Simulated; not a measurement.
Input

```yaml
crystal:
  lattice:
    - [2.943053095, 0.0, 0.0]
    - [-1.4715265475, 2.548758745, 0.0]
    - [0.0, 0.0, 4.9389121693]
  atoms:
    - { symbol: Au, position: [0.3333333333, 0.6666666667, 0.25] }
    - { symbol: Au, position: [0.6666666667, 0.3333333333, 0.75] }
hamiltonian:
  xc: rpbe
  pseudopotentials:
    kind: paw
    paw:
      Au: "pseudopotentials/Au.paw"
basis:
  ecutwfc: 420
  fft_grid_basis: typed
kpoints:
  mp_grid: { grid: [20, 20, 11], shift: [0, 0, 0] }
magnetization:
  spin_polarized: false
scf:
  occupations: { method: fermi_dirac, width: 0.1 }
```

Output

```
Engine: dft, x86_64-unknown-linux-gnu
Pseudopotentials: kind: paw
Pseudopotential: Au, paw, valence charge 19, recommended cutoff 420 eV (normal) 
Functional definition: RPBE
  parameter kappa = 0.804
  parameter beta = 0.06672455060314922
  exchange = rpbe_x(kappa = kappa, mu = beta*pi^2/3)
  correlation = pbe_c(beta = beta)
Crystal: 2 atoms, lattice volume = 37.047 Å³
Basis set: ecut = 420 eV, 713 PW (Γ)
Bands: 23, of which v1, the nominal top of the filled ones, is band 19 counted from 1 (18 counted from 0)
Symmetry: 24 space group operations
Space group: P63/mmc (ITA 194), of the structure as read, at distance tolerance 3.3e-5 Å
k-points: 264 of 4400
Non-local potential: Au, projectors of the file, l = 0: 3, l = 1: 2, l = 2: 2, l = 3: 1
PAW form: soft (Blöchl's): semilocal exchange-correlation on the pseudo side does not see the compensation charge
PAW frozen core: Au, regenerated for the run's functional, and the local potential with it (the file was generated under x = pbe(κ = 0.804, μ = 0.2195149727645171), c = pbe(β = 0.06672455060314922))
PAW one-centre angular grid: Au, 590 points (default); XC on 64 Gauss nodes
Initial density: superposition of atomic densities (neutral atoms: chi_scale 0, normalization atom), corrected by the library's trained network
Initial wavefunctions: pseudopotential atomic-orbital guess
Functional: x = rpbe, c = pbe(β = 0.06672455060314922)
SCF iter   1: F=—  HF=-26326.957604 eV  |F-HF|=—  |Δ(HF+E_count)|=         —  Δρ=4.14e-3  dr2=5.72e-3  ethr=1.77e-3  ⟨swp⟩=4.6  Hψ=22671  notcnv=0
SCF iter   2: F=—  HF=-26326.957812 eV  |F-HF|=—  |Δ(HF+E_count)|=   2.07e-4  Δρ=1.83e-3  dr2=9.42e-4  ethr=1.51e-5  ⟨swp⟩=2.6  Hψ=11164  notcnv=0
SCF iter   3: F=—  HF=-26326.957900 eV  |F-HF|=—  |Δ(HF+E_count)|=   8.81e-5  Δρ=4.50e-4  dr2=2.92e-5  ethr=2.48e-6  ⟨swp⟩=2.0  Hψ=8675  notcnv=0
SCF iter   4: F=—  HF=-26326.957945 eV  |F-HF|=—  |Δ(HF+E_count)|=   4.56e-5  Δρ=6.04e-5  dr2=7.11e-7  ethr=7.69e-8  ⟨swp⟩=2.0  Hψ=10926  notcnv=0
iter 5 did not close the SCF: its close was put off for the readings that it lacked (scf_convergence_deferred on its scf_iter line)
SCF iter   5: F=-26326.957946 eV  HF=-26326.957946 eV  |F-HF|=3.37e-9  |Δ(HF+E_count)|=   4.34e-7  Δρ=1.37e-5  dr2=7.35e-8  ethr=1.87e-9  ⟨swp⟩=2.1  Hψ=9032  notcnv=0
SCF iter   6: F=-26326.957946 eV  HF=-26326.957946 eV  |F-HF|=3.55e-9  |Δ(HF+E_count)|=   1.17e-8  Δρ=3.76e-6  dr2=4.18e-9  ethr=1.93e-10  ⟨swp⟩=1.0  Hψ=16245  notcnv=0
SCF 1 converged in 6 iterations: F = -26326.957946 eV  dr2 = 4.18e-9
SCF converged after 6 iterations
Free energy (F): -26326.957946 eV
Harris-Foulkes:  -26326.957946 eV  (|F-HF|=3.55e-9)
Internal energy: -26326.936502 eV  (E = F + TS)
E sigma→0 (E₀):  -26326.947224 eV
Entropy (-TS):   -0.021444 eV (-10.722 meV/atom)
Fermi energy:    18.549300 eV
--- Per-component energies (eV) ---
  E_band       = -480.175812
  E_kinetic    = 1207.830997
  E_local      = -3658.182372  (includes V_loc(G=0)·N_el)
  E_nonlocal   = 147.729269
  E_hartree    = 1546.695047
  E_xc         = -455.390406
  E_vxc        = -548.690573  (∫ρ·V_xc dr)
  E_paw        = -19441.859362  (= ΣΔE_a)
  E_vpaw       = -722.256919  (= ΣTr[D̂ρ^β])
  E_aug_tail   = 0.002810  (compensation charges beyond the density's cutoff)
  E_ewald      = -5673.668076
  E_core_change = -0.094409  (= ΣΔE_core)
  E_smearing   = -0.021444  (= −TS)
  E_closure    = 0.000000  (closes the sum)
  Σ components = -26326.957946   (vs F -26326.957946, Δ=0.00e0)
```

Command:

```sh
dft run input.yaml --threads 2 --pin off --max-ram 5120MiB --backend cpu --events-out ev --progress --plain --runs-dir out
```

On 2 threads of Intel(R) Xeon(R) Platinum 8259CL CPU @ 2.50GHz (Skylake/Cascade Lake) (shared host) this took about 5.1 s of wall time and 9.6 s of CPU time.
